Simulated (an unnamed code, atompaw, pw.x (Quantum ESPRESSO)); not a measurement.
## Equation-of-state test of one PAW (atompaw) potential (ruthenium)

```json
{
 "Element": "Ru",
 "Generator": "atompaw 4.2.0.5",
 "Type": "PAW",
 "Functional": "LDA (PW92)",
 "Relativity": "scalar-relativistic",
 "Frozen core": "[Ar] 3d10",
 "Valence charge": "16",
 "Reference configuration": "4s2 4p6 4d7 5s1 5p0",
 "Partial waves": "4s (bound): rc 1.15 bohr; 5s (bound): rc 1.55 bohr; 4p (bound): rc 1.55 bohr; 5p (bound, empty): rc 1.55 bohr; 4d (bound): rc 2.45 bohr; 4d channel at 0.05 Ry: rc 2.45 bohr",
 "Local potential": "bessel scheme, radius 1.75 bohr",
 "Core correction": "smooth core density matched at 2.35 bohr",
 "Augmentation charge": "besselshape compensation charge, radius 2.15 bohr; PAW radius 2.45 bohr; waves and projectors: custom polynom vanderbiltortho"
}
```

Atomic tests: cutoffs needed: 45 Ry and 90 Ry (the cutoffs (Ry, on a coarse ladder) from which the occupation-weighted sum of valence levels, in a spherical-Bessel basis at the reference potential, stays within 10 and 1 mRy of its value at 400 Ry); ghost test: no extra level below or beside the all-electron valence levels (s, p, d, f tested) (spherical-Bessel basis up to 400 Ry, 20 bohr box); lowest eigenvalue of the overlap operator: 0.47 (s channel).

Crystal test: fcc Ru in pw.x 7.5, no spin, 15³ k-points, Fermi–Dirac smearing 0.01 Ry, cutoffs 110/900 Ry. The reference is all-electron LAPW (unnamed code) with the same functional, mesh and smearing; V0 and B0 come from Birch–Murnaghan fits to the pressures at five volumes. Errors are pseudo minus all-electron; Δ is the rms difference of the E(V) curves that follow from these fits, minima aligned, over ±6 % about the mean V0. Mesh and smearing are coarse, so the numbers serve the comparison and aren't converged zero-temperature values; the lattice is a test structure that the element need not adopt.

All-electron: a0 = 3.748 Å (V0 = 13.16 Å³/atom), B0 = 357.6 GPa.

Question: How far does the potential miss the all-electron equation of state?

Answer: mean pressure error (GPa): +3.75; a0 (Å): 3.761; a0 error (%): +0.33; B0 error (%): -0.2; Δ (meV/atom): 10.4.

```
V (Å³/atom)  P all-electron (GPa)  P pseudo (GPa)
     12.471                 21.99           26.66
     12.799                 10.74           14.88
     13.127                  0.99            4.67
     13.455                 -7.45           -4.16
     13.783                -14.75          -11.81
```

Question: At the middle volume, how do free energy and pressure move when the wave cutoff is lowered (ecutrho held at 900 Ry)?

Answer:

```tsv
cutoff (Ry)	shift of F (meV/atom)	shift of P (GPa)
50	+66.7	-3.08
66	+33.3	-0.59
88	+4.4	-0.51
```

The 8 pw.x runs together took about 2.7 min on one core of a shared server CPU.
